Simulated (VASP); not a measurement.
A run of VASP 6.6.1 is set up as follows.

File INCAR:

```
PREC     = Accurate       # precision mode
ENCUT    = 520            # plane-wave cutoff, eV
EDIFF    = 1E-7           # SCF threshold, eV
ISMEAR   = 0              # smearing method
SIGMA    = 0.1            # smearing width, eV
LREAL    = False          # projectors in reciprocal space
LASPH    = True           # aspherical terms in the spheres
NELM     = 100            # most SCF steps
ALGO     = Fast           # electronic algorithm
ISIF     = 2              # what is computed and relaxed
LWAVE    = False          # write WAVECAR
LCHARG   = True           # write CHGCAR
GGA      = PE             # functional
LELF     = True           # ELF
LVHAR    = True         
NBANDS   = 20             # bands
```

The input KPOINTS:

```
regular mesh
0
Gamma
  15 15 15
```

Contents of POSCAR:

```
Zr2B
1.0
    1.7151546286      0.9902449865      5.4117699252
   -1.7151546286      0.9902449865      5.4117699252
    0.0000000000     -1.9804899730      5.4117699252
Zr B
2 1
Direct
    0.2461395268      0.2461395268      0.2461395268
    0.4205139156      0.4205139156      0.4205139156
    1.0000465576      1.0000465576      1.0000465576
```

Potentials or basis: VASP PAW PBE potentials, release 64 (Zr_sv, B).

Run with:

```console
$ cat potpaw_PBE.64/Zr_sv/POTCAR potpaw_PBE.64/B/POTCAR > POTCAR
$ mpirun -np 1 vasp_std > vasp.out
```

**Question.** Predict the pressure.

**Answer.** 0.1 GPa.

**Question.** What does it give for the band gap on the k mesh?

**Answer.** None (metal or under the smearing width).

Forces in eV/Å, atoms in the order of the input:
```
Zr   0.000  0.000 -0.012
Zr   0.000  0.000  0.006
B    0.000  0.000  0.005
```

The PBE single point behind this (3 atoms in its input) needed 46 min on one MPI rank of Intel Xeon Platinum 8259CL (Skylake/Cascade Lake). The host was shared with other jobs, which can slow a run.
